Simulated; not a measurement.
Level of theory: DFT PBE, scalar-relativistic, plane waves, PAW. All cells share a 420 eV cutoff and Γ-centred k meshes spaced about 0.3 Å⁻¹ or finer (0.25 for metals, 2π included). No spin polarisation.

These are static total energies at zero pressure.

Compare these two cells of Al₄GaRu₂, each relaxed at this level.

A. Space group P4/mbm (No. 127), tetragonal, a = 8.690 Å, c = 2.837 Å. Al is surrounded by 1 Ga at 2.62 Å, 2 Al at 2.65 Å, 4 Ru at 2.65–2.74 Å and 3 Al at 2.82–2.84 Å; around Ga lie 4 Ru at 2.61 Å, 4 Al at 2.62 Å and 2 Ga at 2.84 Å; around Ru lie 2 Ga at 2.61 Å, 8 Al at 2.65–2.74 Å and 2 Ru at 2.84 Å.

B. Space group P4/mmm (No. 123), tetragonal, a = 6.049 Å, c = 2.945 Å. Al is surrounded by 4 Ru at 2.60 Å, 2 Ga at 2.71 Å, 4 Al at 2.83–2.94 Å and 2 Al at 3.22 Å; Ga has 8 Al at 2.71 Å, 2 Ga at 2.94 Å and 4 Ru at 3.02 Å; Ru has 8 Al at 2.60 Å, 2 Ru at 2.94 Å and 2 Ga at 3.02 Å.

Problem. Which would you expect to be lower, and how large is the difference?

Solution. B is lower, by 17 meV/atom. A has space group P4/mbm (No. 127), 15.3 Å³/atom and no gap on its mesh; B has space group P4/mmm (No. 123), 15.4 Å³/atom and no gap. Counting all near atoms (those within 1.25 times the shortest distance at each site; a plus sign parts nearer from farther groups), A has Al 10, Ga 10, Ru 12 and B has Al 12, Ga 14, Ru 8+4. Both come from trial cells of a structure search, whose lowest cell (C2/m, 15.9 Å³/atom) lies 152 meV/atom below the lower of the two.

For metals, differences of a few meV/atom aren't resolved. Trial moments fell under 0.15 μB along the way in P4/mbm and P4/mmm; another start might hold them. Cells relaxed within their symmetry can be saddle points. Some structure types and database cells were kept out of the candidates from the start, so a known form may be missing.

Wall times with 7 to 14 atoms in the input, where recorded: PBE single point (2 runs), 24 to 54 s each; PBE cell relaxation (3 runs), 98 s to 3.3 min each. They ran on one thread of Arm Neoverse V1. Launch command: `dft run input.yaml --threads 1 --pin off --max-ram 2560MiB --backend cpu --events-out ev --progress --plain --runs-dir out`. This isn't a like-for-like benchmark. The hosts were shared with other jobs. The program was a development build.
